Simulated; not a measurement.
**LaTe (CsCl-type structure)**

Method: PBE, scalar-relativistic; no spin polarisation; PAW, 420 eV, 10×10×10 k-mesh, Gaussian smearing of 0.05 eV; PAW files: the program's generated set soft_2.

```
La Te
1.0
     3.93839    0.00000    0.00000
     0.00000    3.93839    0.00000
     0.00000    0.00000    3.93839
La Te
1 1
Cartesian
  0.0000 0.0000 0.0000
  1.9692 1.9692 1.9692
```

This is a trial structure; measured cells of the compound in the Crystallography Open Database are in space group Fm-3m (rock salt).

The geometry was relaxed with PBE and stays fixed; the gap of the first row includes a band path, the others are on their meshes. A negative pressure means that the level wants a smaller cell.

| level | k-mesh | gap (eV) | P (GPa) | f electrons (Löwdin) | rough cost (core-min) |
| --- | --- | --- | --- | --- | --- |
| PBE | 10×10×10 | metal | -0.1 | 0.19 | – |

Q: Give the gap and the pressure for PBEsol (10×10×10).

A: Gap zero (metallic), pressure -3.0 GPa; cost about 4 core-seconds.

Q: And under PBE with spin–orbit coupling (10×10×10): gap, pressure?

A: Gap zero (metallic), pressure 0.0 GPa; cost of the order of 40 core-seconds.

Q: And under LDA (10×10×10): gap, pressure?

A: Gap zero (metallic), pressure -4.5 GPa; cost of the order of 4 core-seconds.

Q: What do the gap and the pressure become under r²SCAN (10×10×10, 500 eV)?

A: Gap zero (metallic), pressure 0.3 GPa; cost of the order of 10 core-seconds.

**Reading the ladder.**

To first order a pressure P at this geometry moves the equilibrium volume by ΔV/V ≈ P/B0, with B0 = 58 GPa from PBE's equation of state: r²SCAN 0.30/58.0 = +0.5 %, about 30.7 Å³/atom; PBEsol −3.02/58.0 = −5.2 %, about 28.9 Å³/atom; LDA −4.46/58.0 = −7.7 %, about 28.2 Å³/atom (from 30.54). These are estimates, not relaxations, and those over 6 % overshoot where the cell shrinks, since it stiffens.

The pressures rise from LDA over PBEsol to PBE. The gradient terms favour an uneven density and so weaken the binding; PBEsol's are smaller than PBE's, and LDA has none.

The cell is a metal with an odd number of electrons, and spin polarisation wasn't tried.

Pressures are a third of the stress tensor's trace; costs are rough, on shared cores (Arm Neoverse V2).
